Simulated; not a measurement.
Input

```yaml
crystal:
  lattice:
    - [2.8945551059, 0.0, 0.0]
    - [0.0, 2.8945551059, 0.0]
    - [0.0, 0.0, 2.8945551059]
  atoms:
    - { symbol: Mg, position: [0.0, 0.0, 0.0] }
hamiltonian:
  xc: pbe
  pseudopotentials:
    kind: paw
    paw:
      Mg: "pseudopotentials/Mg.paw"
basis:
  ecutwfc: 420
  fft_grid_basis: typed
kpoints:
  mp_grid: { grid: [17, 17, 17], shift: [0, 0, 0] }
magnetization:
  spin_polarized: false
scf:
  occupations: { method: fermi_dirac, width: 0.1 }
output:
  stress: true
```

and its output:

```
Engine: dft, x86_64-unknown-linux-gnu
Pseudopotentials: kind: paw
Pseudopotential: Mg, paw, valence charge 10, recommended cutoff 420 eV (normal) 
Functional definition: PBE
  parameter kappa = 0.804
  parameter beta = 0.06672455060314922
  exchange = pbe_x(kappa = kappa, mu = beta*pi^2/3)
  correlation = pbe_c(beta = beta)
Crystal: 1 atoms, lattice volume = 24.252 Å³
Basis set: ecut = 420 eV, 461 PW (Γ)
Bands: 9, of which v1, the nominal top of the filled ones, is band 5 counted from 1 (4 counted from 0)
Symmetry: 48 space group operations
Space group: Pm-3m (ITA 221), of the structure as read, at distance tolerance 2.9e-5 Å
k-points: 165 of 4913
Non-local potential: Mg, projectors of the file, l = 0: 3, l = 1: 2, l = 2: 1
PAW form: soft (Blöchl's): semilocal exchange-correlation on the pseudo side does not see the compensation charge
PAW one-centre angular grid: Mg, 110 points (default); XC on 64 Gauss nodes
Initial density: superposition of atomic densities (neutral atoms: chi_scale 0, normalization atom), corrected by the library's trained network
Initial wavefunctions: pseudopotential atomic-orbital guess
Functional: x = pbe(κ = 0.804, μ = 0.2195149727645171), c = pbe(β = 0.06672455060314922)
SCF iter   1: F=—  HF=-1923.395715 eV  |F-HF|=—  |Δ(HF+E_count)|=         —  Δρ=8.44e-4  dr2=2.24e-4  ethr=1.77e-3  ⟨swp⟩=5.8  Hψ=10663  notcnv=0
SCF iter   2: F=—  HF=-1923.395837 eV  |F-HF|=—  |Δ(HF+E_count)|=   1.22e-4  Δρ=4.82e-4  dr2=6.51e-5  ethr=2.24e-6  ⟨swp⟩=2.7  Hψ=3524  notcnv=0
SCF iter   3: F=—  HF=-1923.395844 eV  |F-HF|=—  |Δ(HF+E_count)|=   6.95e-6  Δρ=2.49e-4  dr2=1.47e-5  ethr=6.51e-7  ⟨swp⟩=2.0  Hψ=2311  notcnv=0  defer=1
SCF iter   4: F=—  HF=-1923.395839 eV  |F-HF|=—  |Δ(HF+E_count)|=   5.53e-6  Δρ=1.21e-4  dr2=4.22e-6  ethr=1.47e-7  ⟨swp⟩=2.0  Hψ=2277  notcnv=0
SCF iter   5: F=—  HF=-1923.395837 eV  |F-HF|=—  |Δ(HF+E_count)|=   1.41e-6  Δρ=4.14e-5  dr2=3.75e-7  ethr=4.22e-8  ⟨swp⟩=2.0  Hψ=2182  notcnv=0
SCF iter   6: F=-1923.395837 eV  HF=-1923.395837 eV  |F-HF|=8.11e-9  |Δ(HF+E_count)|=   1.34e-7  Δρ=7.60e-6  dr2=1.33e-8  ethr=1.00e-9  ⟨swp⟩=3.8  Hψ=3992  notcnv=0
SCF 1 converged in 6 iterations: F = -1923.395837 eV  dr2 = 1.33e-8
SCF converged after 6 iterations
Free energy (F): -1923.395837 eV
Harris-Foulkes:  -1923.395837 eV  (|F-HF|=8.11e-9)
Internal energy: -1923.380911 eV  (E = F + TS)
E sigma→0 (E₀):  -1923.388374 eV
Entropy (-TS):   -0.014926 eV (-14.926 meV/atom)
Fermi energy:    5.150145 eV
--- Per-component energies (eV) ---
  E_band       = -363.112567
  E_kinetic    = 74.806791
  E_local      = -1666.230982  (includes V_loc(G=0)·N_el)
  E_nonlocal   = 96.152557
  E_hartree    = 598.486837
  E_xc         = -28.302261
  E_vxc        = -36.516268  (∫ρ·V_xc dr)
  E_paw        = -292.553653  (= ΣΔE_a)
  E_vpaw       = -28.302402  (= ΣTr[D̂ρ^β])
  E_aug_tail   = -0.000003  (compensation charges beyond the density's cutoff)
  E_ewald      = -705.740197
  E_smearing   = -0.014926  (= −TS)
  E_closure    = 0.000000  (closes the sum)
  Σ components = -1923.395837   (vs F -1923.395837, Δ=0.00e0)
--- Stress (GPa, compression-positive) ---
        3.778910       0.000000       0.000000
       -0.000000       3.778910       0.000000
        0.000000       0.000000       3.778910
  P = ⅓ Tr σ = 3.7789 GPa (37.789 kbar)
```

Time and hardware: the PBE equation of state behind this took 2.9 s (wall time) on one thread (processor not recorded). The program was a development build.
